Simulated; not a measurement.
Equilibrium volume of MnSb by functional

```
Mn Sb
1.0
     0.00000    2.78582    2.78582
     2.78582    0.00000    2.78582
     2.78582    2.78582    0.00000
Mn Sb
1 1
Direct
  0.00000 0.00000 0.00000
  0.50000 0.50000 0.50000
```

The cell was built from the rocksalt type and relaxed in the same program, and has space group Fm-3m; it needn't be a known or the stable phase.

Other magnetic orders may lie lower; this is the state that the run reached.

Spin–orbit coupling is left out, though it moves levels of the heavy atoms by tenths of an eV or more.

All-electron LAPW, scalar-relativistic.

The runs use a Γ-centred 11×11×11 k mesh, Fermi–Dirac smearing of 0.03 eV, basis error target 1 meV/atom, spin-polarised from start moments Mn1 4 μB.

With PBE, a Birch–Murnaghan fit over five volumes gives V0 = 21.64 Å³/atom, B0 = 60.9 GPa and B0′ = 6.03. At the listed cell (21.62 Å³/atom) the functionals give these pressures:

```tsv
functional	P (GPa)
PBE	0.06
LDA	-6.97
PBEsol	-3.79
r²SCAN	2.48
```

Problem. Taking the stiffness at this cell, B = B0 + B0′P = 61.3 GPa, to hold for all functionals, estimate each one's zero-pressure volume for this shape.

Solution. Murnaghan's form from the cell, V0 = V (1 − B0′P/B)^(−1/B0′), gives PBEsol 20.51, r²SCAN 22.65 Å³/atom, against 21.64 for PBE; in length, PBEsol -1.8 %, r²SCAN +1.5 % from PBE. Each functional's own stiffness differs, by 20 to 30 % at times, and the shifts of volume are uncertain by as much. LDA lies too far from zero pressure for this estimate.

Problem. A second r²SCAN run at V/V(cell) = 0.96 gives 5.71 GPa. Use both r²SCAN points to improve its estimate.

Solution. The mean modulus over that step is −ΔP/Δln V = 79 GPa. A Murnaghan curve with the same B0′ through both points has B0 = 55 GPa and V0 = 22.51 Å³/atom, which replaces the first estimate of 22.65.

Run times: 9 timed runs behind this (inputs of 2 atoms) took 35 s to 2.1 min of wall time each (median 61 s), on one thread of Arm Neoverse V2 (where recorded). Some hosts were shared, so the times are rough. The program was a development build.
